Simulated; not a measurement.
## A trial form of Si2Bi2Te

These are results of DFT PBE, scalar-relativistic, plane waves, PAW, not measurements. Cutoff 420 eV, Gaussian smearing, Γ-centred meshes. Cell and atoms relax first on a coarse mesh and then on a finer one. In between, the cell is made exact in the group found at 0.06 Å. In metals the finer mesh still leaves noise of several meV/atom or more. The steps can't lower the symmetry of their start. No spin polarisation.

A trial structure of Si2Bi2Te was built thus: random cell by space group and Wyckoff sites (P-6m2, No. 187). Lengths were set from tabulated atomic sizes, so they are only a guess.

```
Si Bi Te
1.0
     5.95374    0.00000    0.00000
    -2.97687    5.15609    0.00000
     0.00000    0.00000    4.60560
Si Bi Te
2 2 1
Direct
  0.33333 0.66667 0.50000
  0.00000 0.00000 0.50000
  0.66667 0.33333 0.50000
  0.33333 0.66667 0.00000
  0.00000 0.00000 0.00000
```

Energies over the elements count from the elements' standard structures at the same level, with no fitted energy shifts.

Problem. Describe the relaxed structure.

Solution. The symmetry stays P-6m2 (No. 187). The volume per atom shrinks by 1.1 %, from 28.3 to 28.0 Å³. The shortest distance goes from 2.30 Å (Si–Bi and Si–Te) to 2.90 Å (Si–Bi and Si–Te). The ratio c/a of the conventional cell changes by a factor of 1.42. The energy falls by about 0.87 eV/atom (the start's value is from the coarse mesh). Conventional cell: a = 5.278 Å, c = 5.797 Å. Around Si on its first site lie 5 Bi at 2.90–3.05 Å and 3 Si at 3.05 Å; Si on its second site has 2 Te at 2.90 Å, 3 Bi at 3.05 Å and 3 Si at 3.05 Å; around Bi on its first site lie 6 Si at 3.05 Å; Bi on its second site has 2 Si at 2.90 Å and 3 Te at 3.05 Å; Te is surrounded by 2 Si at 2.90 Å and 3 Bi at 3.05 Å.

```cif
data_structure
_symmetry_space_group_name_H-M 'P-6m2'
_symmetry_Int_Tables_number 187
_cell_length_a 5.2779
_cell_length_b 5.2779
_cell_length_c 5.7970
_cell_angle_alpha 90.000
_cell_angle_beta 90.000
_cell_angle_gamma 120.000
_cell_volume 139.85
loop_
_atom_site_label
_atom_site_type_symbol
_atom_site_symmetry_multiplicity
_atom_site_Wyckoff_symbol
_atom_site_fract_x
_atom_site_fract_y
_atom_site_fract_z
_atom_site_occupancy
Si1 Si 1 d 0.33333 0.66667 0.50000 1
Si2 Si 1 b 0.00000 0.00000 0.50000 1
Bi1 Bi 1 f 0.66667 0.33333 0.50000 1
Bi2 Bi 1 c 0.33333 0.66667 0.00000 1
Te1 Te 1 a 0.00000 0.00000 0.00000 1
```

Problem. Give its energy and gap.

Solution.

- Energy over the elements: +0.45 eV/atom
- Gap on the 12×12×8 mesh of the 5-atom cell: 0 eV (a metal)

A positive value: parting into the elements would lower its energy.

The last run used Gaussian smearing of 0.10 eV. These runs have no spin–orbit coupling, which can matter for Bi and Te. The reference form of Te is held partly by dispersion forces, which this level lacks. A structure relaxed within its symmetry needn't be a true minimum. In all, the 5 runs took 10 min on 1 thread of Intel(R) Xeon(R) Processor @ 2.50GHz (Skylake/Cascade Lake) (shared host). Another cell of Si2Bi2Te relaxed alike, in P-3m1, lies 213 meV/atom lower, so this cell isn't the stable form at this level.
